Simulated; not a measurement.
Method: DFT PBE, scalar-relativistic, plane waves, PAW. Several structures of Hf₃Ge were relaxed, and the powder pattern of one of them was computed from 10° to 70° in 2θ (λ = 1.5406 Å; lines under 1 % are left out).

Cu Kα1 powder pattern (kinematic, no thermal factors).
| 2θ (°) | relative intensity |
| --- | --- |
| 20.59 | 8 |
| 29.28 | 7 |
| 36.06 | 100 |
| 41.88 | 50 |
| 47.11 | 4 |
| 51.92 | 3 |
| 60.73 | 34 |
| 64.84 | 2 |
| 68.83 | 1 |

Question: Which structure gives it?
A.

Space group P-6m2 (No. 187). a = 3.184 Å, b = 3.184 Å, c = 9.577 Å, α = 90.00°, β = 90.00°, γ = 120.00°
| atom | site | symmetry | x | y | z |
| --- | --- | --- | --- | --- | --- |
| Hf | 1f | -6m2 | 0.6667 | 0.3333 | 0.5000 |
| Hf | 2h | 3m. | 0.3333 | 0.6667 | 0.7645 |
| Ge | 1e | -6m2 | 0.6667 | 0.3333 | 0.0000 |

B.

Space group Fm-3m (No. 225). a = 6.842 Å, b = 6.842 Å, c = 6.842 Å, α = 90.00°, β = 90.00°, γ = 90.00°
```tsv
atom	site	symmetry	x	y	z
Hf	4b	m-3m	0.5000	0.0000	0.0000
Hf	8c	-43m	0.2500	0.7500	0.7500
Ge	4a	m-3m	0.0000	0.0000	0.0000
```

C.

Space group Cmcm (No. 63). a = 3.596 Å, b = 10.717 Å, c = 8.563 Å, α = 90.00°, β = 90.00°, γ = 90.00°
```json
{"atom": "Hf", "site": "4c", "symmetry": "m2m", "x": "0.5000", "y": "0.0610", "z": "0.7500"}
{"atom": "Hf", "site": "8f", "symmetry": "m..", "x": "0.5000", "y": "0.3641", "z": "0.5402"}
{"atom": "Ge", "site": "4c", "symmetry": "m2m", "x": "0.0000", "y": "0.2659", "z": "0.7500"}
```

D.

Space group Pm-3m (No. 221). a = 4.310 Å, b = 4.310 Å, c = 4.310 Å, α = 90.00°, β = 90.00°, γ = 90.00°
```
atom  site  symmetry       x       y       z
  Hf    3c    4/mm.m  0.0000  0.5000  0.5000
  Ge    1a      m-3m  0.0000  0.0000  0.0000
```

Answer: D. Its strongest line, at 2θ = 36.06°, has d = λ/(2 sin θ) = 2.488 Å and is the (1 1 1) reflection of the conventional Pm-3m cell with a = 4.310 Å. The others have their strongest lines at 37.6° (A); 37.1° (B); 33.6° (C).

The cells needn't be stable.
